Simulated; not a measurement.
Method: DFT PBE, scalar-relativistic, plane waves, PAW. All cells share a 420 eV cutoff and Γ-centred k meshes spaced at most about 0.3 Å⁻¹ (about 0.25 or finer for metals, 2π included). No spin polarisation.

Each guess is relaxed in cell and atoms at zero pressure, on a coarse mesh first where it starts far from rest and then on a converged one. The steps can't lower the symmetry of the start, but it can rise. Energies are static (0 K, no zero-point motion).

Two unrelaxed guesses for ScSbTe3:

A.

Space group Cmmm (No. 65). a = 5.010 Å, b = 8.824 Å, c = 7.856 Å, α = 90.00°, β = 90.00°, γ = 90.00°
```
atom  site  symmetry       x       y       z
  Sc    2c       mmm  0.5000  0.0000  0.5000
  Sb    2b       mmm  0.5000  0.0000  0.0000
  Te    4e     ..2/m  0.2500  0.2500  0.0000
  Te    2a       mmm  0.0000  0.0000  0.0000
```

B.

Space group Pm-3m (No. 221). a = 5.587 Å, b = 5.587 Å, c = 5.587 Å, α = 90.00°, β = 90.00°, γ = 90.00°
| atom | site | symmetry | x | y | z |
| --- | --- | --- | --- | --- | --- |
| Sc | 1b | m-3m | 0.5000 | 0.5000 | 0.5000 |
| Sb | 1a | m-3m | 0.0000 | 0.0000 | 0.0000 |
| Te | 3c | 4/mm.m | 0.0000 | 0.5000 | 0.5000 |

**Question.** Which guess leads to the lower structure, and by how much?

**Answer.** B ends lower, by 0.37 eV/atom. A: Cmmm at 34.7 Å³/atom → P6/mmm at 39.8 Å³/atom; B: Pm-3m at 34.9 Å³/atom → Pm-3m (cubic perovskite type) at 33.5 Å³/atom. The shortest distance is 2.71 Å (Sc–Sb) in the end of A and 2.76 Å (Sc–Te) in the end of B. End of A. Conventional cell: a = 6.508 Å, c = 5.428 Å. Around Sc lie 2 Sb at 2.71 Å; Sb is surrounded by 2 Sc at 2.71 Å and 6 Te at 3.25 Å; Te is surrounded by 4 Te at 3.25 Å and 2 Sb at 3.25 Å. End of B. Conventional cell: a = 5.511 Å. Sc is surrounded by 6 Te at 2.76 Å; around Sb lie 12 Te at 3.90 Å (long contacts); Te is surrounded by 2 Sc at 2.76 Å, 4 Sb at 3.90 Å and 8 Te at 3.90 Å.

Ends held by symmetry can be saddle points. Neither end is the lowest form computed: that has space group R3m (No. 160) and lies 0.45 eV/atom below the better end. Spin–orbit coupling, which can matter for Sb and Te, is left out. Some types were kept out of the candidates beforehand, so the set may lack a known form.
